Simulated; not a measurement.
Computed with DFT PBE, scalar-relativistic, plane waves, PAW. Settings: cutoff 420 eV, Γ-centred meshes spaced at most about 0.3 Å⁻¹, and about 0.25 Å⁻¹ or finer for metals (2π included), Gaussian smearing. Spin is collinear.

Each guess is relaxed in cell and atoms at zero pressure, on a coarse mesh first where it starts far from rest and then on a converged one. The steps can't lower the symmetry of the start, but it can rise. Energies are static (0 K, no zero-point motion).

Two unrelaxed guesses for VTe6Mo2:

A. (collinear spin from parallel moments)

```
CELL_PARAMETERS angstrom
3.22450 0.00000 0.00000
-1.61225 2.79250 0.00000
0.00000 0.00000 28.56932
ATOMIC_POSITIONS crystal
V 0.33333 0.66667 0.00000
Te 0.00000 0.00000 0.94324
Te 0.33333 0.66667 0.71101
Te 0.33333 0.66667 0.17560
Te 0.33333 0.66667 0.82440
Te 0.33333 0.66667 0.28899
Te 0.00000 0.00000 0.05676
Mo 0.00000 0.00000 0.76769
Mo 0.00000 0.00000 0.23231
```

B. (collinear spin from parallel moments)

```
CELL_PARAMETERS angstrom
3.73386 0.00000 0.00000
-1.86693 3.23361 0.00000
0.00000 0.00000 21.30644
ATOMIC_POSITIONS crystal
V 0.00000 0.00000 0.50000
Te 0.66667 0.33333 0.08474
Te 0.66667 0.33333 0.41808
Te 0.66667 0.33333 0.75141
Te 0.33333 0.66667 0.91526
Te 0.33333 0.66667 0.24859
Te 0.33333 0.66667 0.58192
Mo 0.00000 0.00000 0.83333
Mo 0.00000 0.00000 0.16667
```

Question: Which guess leads to the lower structure, and by how much?

Answer: A ends lower, by 116 meV/atom. A: P-6m2 at 28.6 Å³/atom → P-6m2 at 34.8 Å³/atom; B: P-3m1 at 28.6 Å³/atom → P-3m1 at 27.9 Å³/atom. Counting Te atoms around Mo and V (those within 1.25 times the shortest such distance or 1.15 times the sum of covalent radii), the end of A and the end of B both have V 6, Mo 6. End of A. Conventional cell: a = 3.571 Å, c = 28.365 Å. Around V lie 6 Te at 2.71 Å; Te on its first site has 3 V at 2.71 Å; Mo has 6 Te at 2.74 Å; 2 more sites not described. End of B. Conventional cell: a = 3.541 Å, c = 23.121 Å. Around V lie 6 Te at 2.69 Å; Te on its first site is surrounded by 3 Mo at 2.75 Å; Mo has 6 Te at 2.75 Å; 2 more sites not described.

Cells without such a test can be saddle points. Shaken at random and relaxed again, the end of A came back. No dispersion correction is applied, so the spacing and binding between layers, chains or molecules are poorly described (P-6m2, P-3m1), and this can change margins and order among such cells. These runs have no spin–orbit coupling, which can matter for Te. Another magnetic order may lie lower.
